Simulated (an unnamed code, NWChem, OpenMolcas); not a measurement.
**A small benchmark: atomisation enthalpy at 298 K**

8 molecules of light elements (H to F); the atomisation enthalpy at 298 K in kJ/mol, computed less measured. Shapes, held fixed at every level: PBE0-D4/def2-TZVP. Flexible molecules stand in one conformer, not always the lowest. Thermal terms are harmonic and unscaled (PBE0-D4/def2-TZVP); the spin-orbit lowering of the free atoms is taken from their spectra. Programs: unnamed code, NWChem 7.3.0, OpenMolcas 26.06. A level may come from different programs for different species; with the same settings they agree closely. Measured values: Active Thermochemical Tables, CRC Handbook of Chemistry and Physics.

Levels: A = HF/3-21G; B = B3LYP-D4/def2-TZVPP; C = CCSD/def2-TZVPP; D = CCSD(T)/CBS estimate.

| molecule | from tabulated heats | A | B | C | D |
| --- | --- | --- | --- | --- | --- |
| C2H2O (ethenone) | 2168 | -846 | +9 | -118 | -10 |
| CF4 (tetrafluoromethane) | 1968 | -858 | -30 | -112 | -3 |
| CH3O (hydroxymethyl radical) | 1636 | -642 | +7 | -71 | -1 |
| CHF3 (trifluoromethane) | 1869 | -769 | -17 | -94 | -1 |
| C2H4O2 (methyl formate) | 3162 | -1248 | -3 | -154 | -5 |
| C2H5F (SMILES CCF) | 2876 | -867 | -1 | -101 | -2 |
| C2H5O (ethoxy radical) | 2784 | -888 | +19 | -104 | -4 |
| C2H7N (ethanamine) | 3480 | -1152 | +15 | -131 | 0 |

(1) Sum up the errors.

Results:

(1) 
```tsv
level	kind	mean error	mean absolute error	worst case
HF/3-21G	Hartree–Fock	-908.8	908.8	C2H4O2
B3LYP-D4/def2-TZVPP	global hybrid	-0.1	12.6	CF4
CCSD/def2-TZVPP	coupled cluster or CI	-110.6	110.6	C2H4O2
CCSD(T)/CBS estimate	coupled cluster or CI	-3.2	3.2	C2H2O
```

On this set CCSD(T)/CBS estimate has the smallest mean absolute error and HF/3-21G the largest. HF/3-21G is too low in 8 of 8; CCSD/def2-TZVPP is too low in 8 of 8; CCSD(T)/CBS estimate is too low in 7 of 8. Heats of the atoms come from ATcT where it has them. The levels differ in basis as well as in method. For HF/3-21G the error tends to grow with the atomisation enthalpy. Hartree–Fock lacks correlation and underbinds. Correlated wave functions converge slowly with the basis. CCSD also lacks the triples, which bind further. Open shells run unrestricted. The CBS estimate extrapolates MP2 from def2-TZVPP and def2-QZVPP and adds CCSD(T) − MP2 in the triple-zeta set, cores frozen. The set is small.

The near-zero mean error of B3LYP (-0.1 kJ/mol) reflects cancellation, not uniform accuracy: its mean absolute error is 12.6 kJ/mol. Among the fluorinated molecules, underbinding deepens from fluoroethane (-1) through CHF3 (-17) to CF4 (-30), whereas ethanamine and both radicals are overbound. This suggests that the functional misses part of the stabilisation among fluorines sharing one carbon, so its errors need not cancel in reactions that redistribute C–F bonds.

The Hartree–Fock deficit does not simply follow total bond strength. CF4 and fluoroethane have nearly equal errors although fluoroethane has much the larger atomisation enthalpy. Multiple bonds and closely packed lone pairs demand more correlation per unit of binding than C–H bonds do, and the small unpolarised basis probably penalises the polar bonds further.

Ethenone stands out at the highest level, at -10 kJ/mol. Its compact, cumulated π system makes omitted core–valence correlation a plausible contributor, but the totals cannot separate this from residual basis-set or thermal errors.

Timing, on various AMD EPYC, Arm Neoverse and Intel Xeon processors (where recorded): B3LYP-D4/def2-TZVPP single point in the unnamed code (8 runs, 5 to 10 atoms), 0.85 to 13 s each on 2 to 4 threads; CCSD(T)/def2-TZVPP single point in the unnamed code (8 runs, 5 to 10 atoms), 4.3 to 77 s each on 2 to 4 threads; PBE0-D4/def2-TZVP vibrational analysis in the unnamed code (8 runs, 5 to 10 atoms), 11 s to 2 min each on 2 to 4 threads; CCSD(T)/def2-QZVPP single point in the unnamed code (2 runs, 5 atoms), 44 to 61 s each on 2 to 4 threads. The times give a sense of scale, and aren't a controlled comparison. Some hosts were shared with other jobs. The unnamed code was a development build.
